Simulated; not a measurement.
Level of theory: DFT PBE, scalar-relativistic, plane waves, PAW. All cells share a 420 eV cutoff and Γ-centred k meshes spaced at most about 0.3 Å⁻¹ (about 0.25 or finer for metals, 2π included). No spin polarisation.

Temperature and zero-point effects are left out.

Compare these two cells of CaY₃Os, each relaxed at this level.

A.

```
Ca Y Os
1.0
    -2.37135    2.37135    6.97682
     2.37135   -2.37135    6.97682
     2.37135    2.37135   -6.97682
Ca Y Os
1 3 1
Cartesian
  0.0000 0.0000 13.5423
  0.0000 2.3713 3.9037
  2.3713 0.0000 3.9037
  0.0000 0.0000 8.0614
  0.0000 0.0000 5.4755
```

B.

```
Ca Y Os
1.0
     7.70839    0.00000    0.00000
    -3.85419    6.67566    0.00000
     0.00000    0.00000    6.16113
Ca Y Os
2 6 2
Direct
  0.66667 0.33333 0.25000
  0.33333 0.66667 0.75000
  0.17013 0.82987 0.25000
  0.82987 0.65974 0.75000
  0.17013 0.34026 0.25000
  0.82987 0.17013 0.75000
  0.34026 0.17013 0.75000
  0.65974 0.82987 0.25000
  0.00000 0.00000 0.50000
  0.00000 0.00000 0.00000
```

Task: Which form is favoured at zero pressure, and by what margin per atom?

Result: B is lower, by 254 meV/atom. A has space group I4mm (No. 107), 31.4 Å³/atom and no gap on its mesh; B has space group P6_3/mmc (No. 194), 31.7 Å³/atom and no gap. Counting all near atoms (those within 1.25 times the shortest distance at each site; a plus sign parts nearer from farther groups; a slash parts the counts of unlike sites), A has Ca 12, Y 1/2+4, Os 1+4 and B has Ca 12+6, Y 2, Os 6+2. In A, Ca is surrounded by 4 Os at 3.53 Å and 8 Y at 3.56–3.67 Å; Y on a site of symmetry 2mm has 2 Os at 2.84 Å, 4 Y at 3.35 Å, 2 Ca at 3.56 Å and 2 Y at 3.68 Å; Os is surrounded by 1 Y at 2.59 Å, 4 Y at 2.84 Å and 4 Ca at 3.53 Å; 1 more site not described. In B, around Ca lie 12 Y at 3.77–3.85 Å; Y has 2 Os at 2.74 Å, 4 Ca at 3.77–3.85 Å and 8 Y at 3.77–3.93 Å; around Os lie 6 Y at 2.74 Å and 2 Os at 3.08 Å. Both come from invented guesses.

Spin–orbit coupling, which can matter for Os, is left out. Cells relaxed within their symmetry can be saddle points.
